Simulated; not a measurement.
# Al/MgO/Ti: conductance against the thickness of the layer

Aim: the conductance of Al/MgO/Ti junctions as the barrier thickens. The lower electrode is Al fcc(111), the upper one Ti hcp(0001); the barrier is MgO rock salt(111) (Mg and O faces). In the first transport cell, after relaxation, the nearest pair of electrode and barrier is Al–Mg at 2.94 Å, at a slant, at the lower face and Ti–O at 2.19 Å, at a slant, at the upper one. All share a net of side 2.857 Å, which strains the lower electrode by +0.0 %, the upper one by -2.5 % and the barrier by -4.9 %, against typed lattice constants near PBE's. The first steps treat the bulk electrodes alone.

Main program and level: unnamed code; PBE DFT, plane waves, PAW files, in the first sound run; inputs show where later runs differ.

### 1. Starting point

The structure is cubic, space group Fm-3m (No. 225). The conventional cell has a = 4.040 Å, b = 4.040 Å, c = 4.040 Å, α = 90.00°, β = 90.00°, γ = 90.00°. Nearest to Al lie 12 Al at 2.86 Å.

### 2. The strained electrode, 3 atoms, electrode Al fcc(111)

The electrode is held to the junction's net and relaxed along the normal; its spacing is used for the ideal lead layers.

The input, input.yaml:

```yaml
crystal:
  lattice:
    - [2.857, 0.0, 0.0]
    - [-1.4285, 2.4742345786, 0.0]
    - [0.0, 0.0, 6.9969904098]
  atoms:
    - { symbol: Al, position: [0.0, 0.0, 0.0] }
    - { symbol: Al, position: [0.3333333333, 0.6666666667, 0.3333333333] }
    - { symbol: Al, position: [0.6666666667, 0.3333333333, 0.6666666667] }
kpoints:
  mp_grid: { grid: [18, 18, 4] }
scf:
  occupations: { method: fermi_dirac, width: 0.1 }
  max_iter: 150
hamiltonian:
  xc: pbe
relax:
  f_tol: 0.01
  max_steps: 40
  cell: { fix: [a, b, angles] }
```

On the command line:

```console
$ dft run input.yaml --threads 4 --pin off --max-ram 12288MiB --backend cpu --events-out ev --progress --plain --runs-dir out
```

Numbers of over 12 decimals in the logs are rounded to 6 here.

The log of the run:

```text
Engine: dft, aarch64-unknown-linux-gnu
Pseudopotentials: kind: paw
Pseudopotential: Al, paw, valence charge 3, recommended cutoff 420 eV (normal), Al.paw
Functional definition: PBE
  parameter kappa = 0.804
  parameter beta = 0.066725
  exchange = pbe_x(kappa = kappa, mu = beta*pi^2/3)
  correlation = pbe_c(beta = beta)
Crystal: 3 atoms, lattice volume = 49.461 Å³
Basis set: ecut = 420 eV, 959 PW (Γ), exchange–correlation on 40×40×96 points (8 copies of the dense FFT grid, shifted against one another)
Bands: 9, of which v1, the nominal top of the filled ones, is band 5 counted from 1 (4 counted from 0)
Symmetry: 36 space group operations
Space group: R-3m (ITA 166), of the structure as read, at distance tolerance 3.7e-5 Å
k-points: 138 of 1296
Non-local potential: Al, projectors of the file, l = 0: 2, l = 1: 2, l = 2: 1
PAW form: soft (Blöchl's): semilocal exchange-correlation on the pseudo side does not see the compensation charge
PAW one-centre angular grid: Al, 110 points (default); XC on 64 Gauss nodes
Initial density: superposition of atomic densities (neutral atoms: chi_scale 0, normalization atom), corrected by the library's trained network
Initial wavefunctions: pseudopotential atomic-orbital guess
Functional: x = pbe(κ = 0.804, μ = 0.219515), c = pbe(β = 0.066725)
SCF iter   1: F=—  HF=-1612.534530 eV  |F-HF|=—  |Δ(HF+E_count)|=         —  Δρ=4.74e-4  dr2=3.48e-5  ethr=1.77e-3  ⟨swp⟩=6.1  Hψ=22246  notcnv=0  defer=21
automatic band count: the SCF goes on with 13 bands, as 9 were too few: the levels above may hold too much charge
preconditioner: auto → none  [metal: Δε(μ)=0.028 eV  Ē_g=10.358 eV  σ=0.100 eV  W_gap=0.07  n_scr=4 (ndim 8)  ℏωp=15.8 eV  f_vac=0.000  D(μ)=1.20/eV (n_scr^D=4)  sad-step TF]
SCF iter   2: F=—  HF=-1612.534657 eV  |F-HF|=—  |Δ(HF+E_count)|=   1.27e-4  Δρ=2.69e-4  dr2=1.25e-5  ethr=3.86e-7  ⟨swp⟩=2.1  Hψ=3382  notcnv=0  defer=23
iter 3 did not close the SCF: its close was put off for the readings that it lacked (scf_convergence_deferred on its scf_iter line)
SCF iter   3: F=-1612.534690 eV  HF=-1612.534690 eV  |F-HF|=5.73e-9  |Δ(HF+E_count)|=   3.26e-5  Δρ=1.61e-5  dr2=9.31e-8  ethr=1.39e-7  ⟨swp⟩=2.0  Hψ=2148  notcnv=0  defer=23
iter 4 did not close the SCF: its close was put off for the readings that it lacked (scf_convergence_deferred on its scf_iter line)
SCF iter   4: F=-1612.534690 eV  HF=-1612.534690 eV  |F-HF|=2.31e-9  |Δ(HF+E_count)|=  6.06e-10  Δρ=3.47e-6  dr2=2.78e-9  ethr=1.03e-9  ⟨swp⟩=2.0  Hψ=2157  notcnv=0  defer=23
iter 5 did not close the SCF: its close was put off for the readings that it lacked (scf_convergence_deferred on its scf_iter line)
SCF iter   5: F=-1612.534690 eV  HF=-1612.534690 eV  |F-HF|=3.01e-10  |Δ(HF+E_count)|=   2.25e-9  Δρ=1.32e-6  dr2=4.59e-10  ethr=3.08e-11  ⟨swp⟩=1.8  Hψ=1953  notcnv=0  defer=23
SCF iter   6: F=-1612.534690 eV  HF=-1612.534690 eV  |F-HF|=2.07e-11  |Δ(HF+E_count)|=  3.11e-10  Δρ=2.90e-7  dr2=2.02e-11  ethr=5.10e-12  ⟨swp⟩=1.0  Hψ=4483  notcnv=0
SCF 1 converged in 6 iterations: F = -1612.534690 eV  dr2 = 2.02e-11
  greatest PAW one-centre occupation: 0.446 electrons in one spin orbital (limit 2), on the Al atom at site 2 (counted from 0), in its partial waves of l = 0
relax step   1: F+E_penalty+E_count = -1612.53468962 eV  Δ(F+E_penalty+E_count) = +0.000e0 eV  max|allowed force component| = 1.328e-27 eV/Å  Δτ_max = 0.0000 Å  P = +0.049 GPa  Ω = 49.461 Å³  fix = [a, b, alpha, beta, gamma]  reactions: a +0.225, b +0.225 GPa  (6 SCF iters, dr2 threshold 1.00e-7 eV, accepted)
Crystal: 3 atoms, lattice volume = 49.358 Å³
Bands: 13, of which v1, the nominal top of the filled ones, is band 5 counted from 1 (4 counted from 0)
Initial density: handed on by an earlier stage of this run
Initial wavefunctions: those handed on with the density
iter 1 solved again at ethr=1.12e-7 eV; its pass at ethr=3.10e-3 eV (dr2=1.01e-5 eV) is discarded
SCF iter   1: F=—  HF=-1612.534777 eV  |F-HF|=—  |Δ(HF+E_count)|=         —  Δρ=1.34e-4  dr2=1.05e-5  ethr=1.12e-7  ⟨swp⟩=2.4  Hψ=12058  notcnv=0
preconditioner: auto → none  [metal: Δε(μ)=0.004 eV  Ē_g=10.372 eV  σ=0.100 eV  W_gap=0.01  n_scr=4 (ndim 8)  ℏωp=15.9 eV  f_vac=0.000  D(μ)=1.20/eV (n_scr^D=4)]
SCF iter   2: F=—  HF=-1612.534825 eV  |F-HF|=—  |Δ(HF+E_count)|=   4.84e-5  Δρ=5.51e-5  dr2=1.72e-6  ethr=1.12e-7  ⟨swp⟩=1.0  Hψ=1794  notcnv=0
iter 3 did not close the SCF: its close was put off for the readings that it lacked (scf_convergence_deferred on its scf_iter line)
SCF iter   3: F=-1612.534824 eV  HF=-1612.534824 eV  |F-HF|=3.03e-9  |Δ(HF+E_count)|=   8.75e-7  Δρ=2.61e-6  dr2=2.76e-9  ethr=1.92e-8  ⟨swp⟩=1.0  Hψ=1802  notcnv=0
iter 4 did not close the SCF: its close was put off for the readings that it lacked (scf_convergence_deferred on its scf_iter line)
SCF iter   4: F=-1612.534824 eV  HF=-1612.534824 eV  |F-HF|=6.59e-12  |Δ(HF+E_count)|=   3.54e-9  Δρ=3.35e-7  dr2=4.85e-11  ethr=3.07e-11  ⟨swp⟩=2.3  Hψ=2415  notcnv=0
iter 5 did not close the SCF: its close was put off for the readings that it lacked (scf_convergence_deferred on its scf_iter line)
SCF iter   5: F=-1612.534824 eV  HF=-1612.534824 eV  |F-HF|=4.55e-13  |Δ(HF+E_count)|=  3.64e-12  Δρ=5.05e-8  dr2=6.39e-13  ethr=1.00e-12  ⟨swp⟩=1.0  Hψ=1794  notcnv=0
SCF iter   6: F=-1612.534824 eV  HF=-1612.534824 eV  |F-HF|=4.55e-13  |Δ(HF+E_count)|=    0.00e0  Δρ=2.58e-9  dr2=2.49e-15  ethr=1.00e-12  ⟨swp⟩=1.0  Hψ=4140  notcnv=0
SCF 2 converged in 6 iterations: F = -1612.534824 eV  dr2 = 2.49e-15
relax step   2: F+E_penalty+E_count = -1612.53482426 eV  Δ(F+E_penalty+E_count) = -1.346e-4 eV  max|allowed force component| = 4.761e-28 eV/Å  Δτ_max = 0.0000 Å  P = +0.214 GPa  Ω = 49.358 Å³  energy of the carried Pulay correction = +4.729e-5 eV  fix = [a, b, alpha, beta, gamma]  reactions: a +0.306, b +0.306 GPa  (6 SCF iters, dr2 threshold 2.30e-7 eV, accepted)
Initial wavefunctions: pseudopotential atomic-orbital guess (no wavefunctions were taken with the density)
iter 1 solved again at ethr=1.21e-9 eV; its pass at ethr=3.10e-3 eV (dr2=1.08e-7 eV) is discarded
SCF iter   1: F=—  HF=-1612.534729 eV  |F-HF|=—  |Δ(HF+E_count)|=         —  Δρ=3.49e-6  dr2=2.22e-9  ethr=1.21e-9  ⟨swp⟩=3.1  Hψ=17064  notcnv=0
SCF iter   2: F=—  HF=-1612.534781 eV  |F-HF|=—  |Δ(HF+E_count)|=   5.23e-5  Δρ=1.52e-6  dr2=6.58e-10  ethr=2.47e-11  ⟨swp⟩=3.1  Hψ=2992  notcnv=0
SCF iter   3: F=—  HF=-1612.534781 eV  |F-HF|=—  |Δ(HF+E_count)|=  1.07e-10  Δρ=1.04e-6  dr2=2.54e-10  ethr=7.31e-12  ⟨swp⟩=1.0  Hψ=1794  notcnv=0
iter 4 did not close the SCF: its close was put off for the readings that it lacked (scf_convergence_deferred on its scf_iter line)
SCF iter   4: F=-1612.534781 eV  HF=-1612.534781 eV  |F-HF|=0.00e0  |Δ(HF+E_count)|=  2.40e-10  Δρ=2.30e-7  dr2=2.20e-11  ethr=2.82e-12  ⟨swp⟩=2.0  Hψ=2418  notcnv=0
iter 5 did not close the SCF: its close was put off for the readings that it lacked (scf_convergence_deferred on its scf_iter line)
SCF iter   5: F=-1612.534781 eV  HF=-1612.534781 eV  |F-HF|=0.00e0  |Δ(HF+E_count)|=  1.14e-12  Δρ=1.26e-7  dr2=6.05e-12  ethr=1.00e-12  ⟨swp⟩=1.0  Hψ=1794  notcnv=0
iter 6 did not close the SCF: its close was put off for the readings that it lacked (scf_convergence_deferred on its scf_iter line)
SCF iter   6: F=-1612.534781 eV  HF=-1612.534781 eV  |F-HF|=2.27e-13  |Δ(HF+E_count)|=  2.27e-13  Δρ=6.27e-8  dr2=1.44e-12  ethr=1.00e-12  ⟨swp⟩=1.0  Hψ=1794  notcnv=0
iter 7 did not close the SCF: its close was put off for the readings that it lacked (scf_convergence_deferred on its scf_iter line)
SCF iter   7: F=-1612.534781 eV  HF=-1612.534781 eV  |F-HF|=4.55e-13  |Δ(HF+E_count)|=  4.55e-13  Δρ=2.91e-8  dr2=3.07e-13  ethr=1.00e-12  ⟨swp⟩=1.0  Hψ=1794  notcnv=0
SCF iter   8: F=-1612.534781 eV  HF=-1612.534781 eV  |F-HF|=0.00e0  |Δ(HF+E_count)|=  6.82e-13  Δρ=9.44e-9  dr2=3.24e-14  ethr=1.00e-12  ⟨swp⟩=2.0  Hψ=4772  notcnv=0
SCF 3 converged in 8 iterations: F = -1612.534781 eV  dr2 = 3.24e-14
relax step   3: F+E_penalty+E_count = -1612.53478143 eV  Δ(F+E_penalty+E_count) = +4.283e-5 eV  max|allowed force component| = 1.202e-27 eV/Å  Δτ_max = 0.0000 Å  P = +0.213 GPa  Ω = 49.358 Å³  fix = [a, b, alpha, beta, gamma]  reactions: a +0.305, b +0.305 GPa  stress off target by 2.91e-2 GPa on what of the cell is left free  SCF on the basis re-selected at this cell (its energy is not comparable with the rows above)  (8 SCF iters)
basis re-selected at this cell: Δ(F+E_penalty+E_count) = +4.283e-5 eV, ΔP = -0.001 GPa vs the last step (what re-selecting the basis moved, of the pressure what is left beyond the Pulay correction that the steps carried, after the strain that the cell walked since its last selection, with what the two solves' SCF thresholds leave and, on support functions, any second-order correction that the steps lacked; it is no m [...]
SCF converged after 8 iterations
Free energy (F): -1612.534781 eV
Harris-Foulkes:  -1612.534781 eV  (|F-HF|=0.00e0)
Internal energy: -1612.495256 eV  (E = F + TS)
E sigma→0 (E₀):  -1612.515019 eV
Entropy (-TS):   -0.039526 eV (-13.175 meV/atom)
Fermi energy:    7.965341 eV
--- Per-component energies (eV) ---
  E_band       = 31.916367
  E_kinetic    = 68.444909
  E_local      = 29.821711  (includes V_loc(G=0)·N_el)
  E_nonlocal   = 30.951214
  E_hartree    = 0.315658
  E_xc         = -119.249302
  E_vxc        = -86.942649  (∫ρ·V_xc dr)
  E_paw        = -1402.023166  (= ΣΔE_a)
  E_vpaw       = -10.990128  (= ΣTr[D̂ρ^β])
  E_aug_tail   = -0.000007  (compensation charges beyond the density's cutoff)
  E_ewald      = -220.756273
  E_smearing   = -0.039526  (= −TS)
  E_closure    = 0.000000  (closes the sum)
  Σ components = -1612.534781   (vs F -1612.534781, Δ=0.00e0)
--- Forces (eV/Å), atoms counted from 1 ---
  atom   1  Al     0.00000000     0.00000000     0.00000000
  atom   2  Al     0.00000000     0.00000000     0.00000000
  atom   3  Al     0.00000000     0.00000000    -0.00000000
  max |Σ_I F_I| component: 1.80e-27 eV/Å
--- Stress (GPa, compression-positive) ---
        0.305287       0.000000      -0.000000
        0.000000       0.305287       0.000000
       -0.000000       0.000000       0.029060
  P = ⅓ Tr σ = 0.2132 GPa (2.132 kbar)
--- Relaxed structure (2 steps of the walk, 2 accepted, 1 SCFs on fresh bases) ---
  F+E_penalty+E_count = -1612.53478143 eV   max|allowed force component| = 1.202e-27 eV/Å   (the final SCF, on the basis selected at the relaxed cell)
  cell:  # Å, volume = 49.3579 Å³
    - [2.857000, 0, 0]
    - [-1.428500, 2.474235, 0]
    - [0, 0, 6.982414]
  atoms:
    - { symbol: Al, position: [0, 0, 0] }
    - { symbol: Al, position: [0.333333, 0.666667, 0.333333] }
    - { symbol: Al, position: [0.666667, 0.333333, 0.666667] }
```

Wall time 3.1 s (4 threads of Arm Neoverse V2, shared host); peak memory 0.38 GiB; 10 s of CPU time.

Relaxation path:

```
step  energy less that of the first step (eV)  largest force component (eV/Å)  pressure (GPa)  volume (Å³)
   1                                   0.0000                          0.0000            0.05        49.46
   2                                  -0.0001                          0.0000            0.21        49.36
  3*                                  -0.0001                          0.0000            0.21        49.36
```

Relaxation steps marked * repeat the geometry before them on a plane-wave basis chosen anew for their cell, so energy and pressure can jump there.

The run keeps the 36 symmetry operations that it works with, so distortions that break them were not tested.

```
     cell as run  before  after  change
           a (Å)   2.857  2.857  -0.0 %
           b (Å)   2.857  2.857  -0.0 %
           c (Å)   6.997  6.982  -0.2 %
volume (Å³/atom)   16.49  16.45  -0.2 %
```

The relaxed structure:

```xyz
3
Lattice="2.8570 0.0000 0.0000 -1.4285 2.4742 0.0000 0.0000 0.0000 6.9824" Properties=species:S:1:pos:R:3 pbc="T T T"
Al    0.0000    0.0000    0.0000
Al    0.0000    1.6495    2.3275
Al    1.4285    0.8247    4.6549
```

This step gave:

```
free energy  : -1612.5348 eV
Fermi energy : 7.965 eV
pressure     : 0.2132 GPa
```

The cell shrank by 0.2 % in volume.

### 3. The strained electrode, 2 atoms, electrode Ti hcp(0001)

System of this step: Ti. The structure is hexagonal, space group P6_3/mmc (No. 194). The conventional cell has a = 2.857 Å, b = 2.857 Å, c = 4.731 Å, α = 90.00°, β = 90.00°, γ = 120.00°. Nearest to Ti lie 12 Ti at 2.86 to 2.88 Å.

The electrode is held to the junction's net and relaxed along the normal; its spacing is used for the ideal lead layers.

input.yaml, the sections that differ from step 2:

```yaml
crystal:
  lattice:
    - [2.857, 0.0, 0.0]
    - [-1.4285, 2.4742345786, 0.0]
    - [0.0, 0.0, 4.7310972696]
  atoms:
    - { symbol: Ti, position: [0.0, 0.0, 0.0] }
    - { symbol: Ti, position: [0.3333333333, 0.6666666667, 0.5] }
kpoints:
  mp_grid: { grid: [18, 18, 7] }
# scf, hamiltonian, relax: as in step 2
```

The log of the run:

```text
[...]
Crystal: 2 atoms, lattice volume = 33.444 Å³
Basis set: ecut = 420 eV, 663 PW (Γ), exchange–correlation on 40×40×64 points (8 copies of the dense FFT grid, shifted against one another)
Bands: 16, of which v1, the nominal top of the filled ones, is band 12 counted from 1 (11 counted from 0)
Symmetry: 24 space group operations
[...]
k-points: 148 of 2268
[...]
SCF iter   1: F=—  HF=-4999.333407 eV  |F-HF|=—  |Δ(HF+E_count)|=         —  Δρ=3.67e-3  dr2=1.49e-3  ethr=1.77e-3  ⟨swp⟩=3.7  Hψ=9611  notcnv=0
[...]
SCF iter   6: F=-4999.333688 eV  HF=-4999.333688 eV  |F-HF|=1.52e-10  |Δ(HF+E_count)|=   1.37e-9  Δρ=1.16e-6  dr2=1.69e-10  ethr=7.66e-11  ⟨swp⟩=1.2  Hψ=7715  notcnv=0
SCF 1 converged in 6 iterations: F = -4999.333688 eV  dr2 = 1.69e-10
[...]
relax step   1: F+E_penalty+E_count = -4999.33368785 eV  Δ(F+E_penalty+E_count) = +0.000e0 eV  max|allowed force component| = 1.388e-16 eV/Å  Δτ_max = 0.0000 Å  P = +4.820 GPa  Ω = 33.444 Å³  fix = [a, b, alpha, beta, gamma]  reactions: a +6.499, b +6.499 GPa  (6 SCF iters, dr2 threshold 1.00e-7 eV, accepted)
Crystal: 2 atoms, lattice volume = 33.797 Å³
[...]
SCF iter   6: F=-4999.334635 eV  HF=-4999.334635 eV  |F-HF|=0.00e0  |Δ(HF+E_count)|=  5.37e-11  Δρ=1.18e-7  dr2=1.32e-12  ethr=1.69e-12  ⟨swp⟩=1.0  Hψ=7120  notcnv=0
SCF 2 converged in 6 iterations: F = -4999.334635 eV  dr2 = 1.32e-12
relax step   2: F+E_penalty+E_count = -4999.33463506 eV  Δ(F+E_penalty+E_count) = -9.472e-4 eV  max|allowed force component| = 2.961e-16 eV/Å  Δτ_max = 0.0000 Å  P = +3.516 GPa  Ω = 33.797 Å³  energy of the carried Pulay correction = -3.585e-5 eV  fix = [a, b, alpha, beta, gamma]  reactions: a +5.549, b +5.549 GPa  (6 SCF iters, dr2 threshold 2.00e-7 eV, accepted)
Crystal: 2 atoms, lattice volume = 33.700 Å³
[...]
SCF iter   6: F=-4999.334815 eV  HF=-4999.334815 eV  |F-HF|=0.00e0  |Δ(HF+E_count)|=  4.55e-12  Δρ=2.91e-8  dr2=8.63e-14  ethr=1.00e-12  ⟨swp⟩=1.0  Hψ=5328  notcnv=0
SCF 3 converged in 6 iterations: F = -4999.334815 eV  dr2 = 8.63e-14
relax step   3: F+E_penalty+E_count = -4999.33481471 eV  Δ(F+E_penalty+E_count) = -1.797e-4 eV  max|allowed force component| = 3.978e-16 eV/Å  Δτ_max = 0.0000 Å  P = +3.866 GPa  Ω = 33.700 Å³  energy of the carried Pulay correction = -2.608e-5 eV  fix = [a, b, alpha, beta, gamma]  reactions: a +5.804, b +5.804 GPa  (6 SCF iters, dr2 threshold 2.00e-7 eV, accepted)
[...]
SCF iter   8: F=-4999.334839 eV  HF=-4999.334839 eV  |F-HF|=9.09e-13  |Δ(HF+E_count)|=  9.09e-13  Δρ=2.26e-10  dr2=7.07e-18  ethr=1.00e-12  ⟨swp⟩=1.3  Hψ=5414  notcnv=0
SCF 4 converged in 8 iterations: F = -4999.334839 eV  dr2 = 7.07e-18
relax step   4: F+E_penalty+E_count = -4999.33483873 eV  Δ(F+E_penalty+E_count) = -2.401e-5 eV  max|allowed force component| = 2.961e-16 eV/Å  Δτ_max = 0.0000 Å  P = +3.865 GPa  Ω = 33.700 Å³  fix = [a, b, alpha, beta, gamma]  reactions: a +5.804, b +5.804 GPa  stress off target by 1.33e-2 GPa on what of the cell is left free  SCF on the basis re-selected at this cell (its energy is not comparable with the rows above)  (8 SCF iters)
basis re-selected at this cell: Δ(F+E_penalty+E_count) = -2.401e-5 eV, ΔP = -0.001 GPa vs the last step (what re-selecting the basis moved, of the pressure what is left beyond the Pulay correction that the steps carried, after the strain that the cell walked since its last selection, with what the two solves' SCF thresholds leave and, on support functions, any second-order correction that the steps lacked; it is no m [...]
SCF converged after 8 iterations
Free energy (F): -4999.334839 eV
[...]
Internal energy: -4999.258240 eV  (E = F + TS)
E sigma→0 (E₀):  -4999.296540 eV
Entropy (-TS):   -0.076598 eV (-38.299 meV/atom)
Fermi energy:    13.824936 eV
[...]
--- Stress (GPa, compression-positive) ---
        5.803595       0.000000       0.000000
       -0.000000       5.803595       0.000000
        0.000000       0.000000      -0.013323
  P = ⅓ Tr σ = 3.8646 GPa (38.646 kbar)
--- Band table (eV; the first three rows and the last of 148) ---
  k-point 0: bands = [... 8 lower, 7.6149, 11.0740, 14.2380, 14.4504, 14.7220, 14.7220, 15.1556, 15.1556]
  k-point 1: bands = [... 8 lower, 7.7791, 10.9632, 14.0193, 14.3661, 14.6810, 14.6810, 15.0881, 15.0881]
  k-point 2: bands = [... 8 lower, 8.2522, 10.5491, 13.6968, 14.1419, 14.6303, 14.6303, 14.9287, 14.9287]
  k-point 147: bands = [... 8 lower, 12.5751, 12.6746, 12.7744, 12.7744, 13.6877, 13.6877, 15.3809, 15.7173]
--- Relaxed structure (3 steps of the walk, 3 accepted, 1 SCFs on fresh bases) ---
[...]
cell:  # Å, volume = 33.7002 Å³
    - [2.857000, 0, 0.0]
    - [-1.428500, 2.474235, 0.0]
    - [0.0, 0.0, 4.767393]
  atoms:
    - { symbol: Ti, position: [9.251858539620032e-18, -5.0885221963063393e-17, 0.0] }
    - { symbol: Ti, position: [0.333333, 0.666667, 0.500000] }
```

It took 4.1 s on 4 threads; peak memory 0.39 GiB.

The steps of the relaxation:

```
step  energy less that of the first step (eV)  largest force component (eV/Å)  pressure (GPa)  volume (Å³)
   1                                   0.0000                          0.0000            4.82        33.44
   2                                  -0.0009                          0.0000            3.52        33.80
   3                                  -0.0011                          0.0000            3.87        33.70
  4*                                  -0.0012                          0.0000            3.86        33.70
```

Relaxation steps marked * repeat the geometry before them on a plane-wave basis chosen anew for their cell, so energy and pressure can jump there.

The run keeps the 24 symmetry operations that it works with, so distortions that break them were not tested.

```
conventional cell, symmetrised  before  after  change
                         a (Å)   2.857  2.857  -0.0 %
                         b (Å)   2.857  2.857  -0.0 %
                         c (Å)   4.731  4.767  +0.8 %
              volume (Å³/atom)   16.72  16.85  +0.8 %
```

Final coordinates:

```
Ti
1.0
     2.85700    0.00000    0.00000
    -1.42850    2.47423    0.00000
     0.00000    0.00000    4.76739
Ti
2
Direct
  0.00000 0.00000 0.00000
  0.33333 0.66667 0.50000
```

Numbers from this step:

```yaml
free_energy: -4999.3348 eV
fermi_energy: 13.82 eV
pressure: 3.865 GPa
```

The cell grew by 0.8 % in volume.

[end of part 1 of 7]

[Logs are printed without paths, hosts, clocks, repeated set-up lines and the standing remarks that a program may print on its own settings, such as how far it seeks lower states.]

[Hosts, paths, dates, database ids (printed as entryN), source tags and the programs' standing remarks are cut or masked in the printed files.]
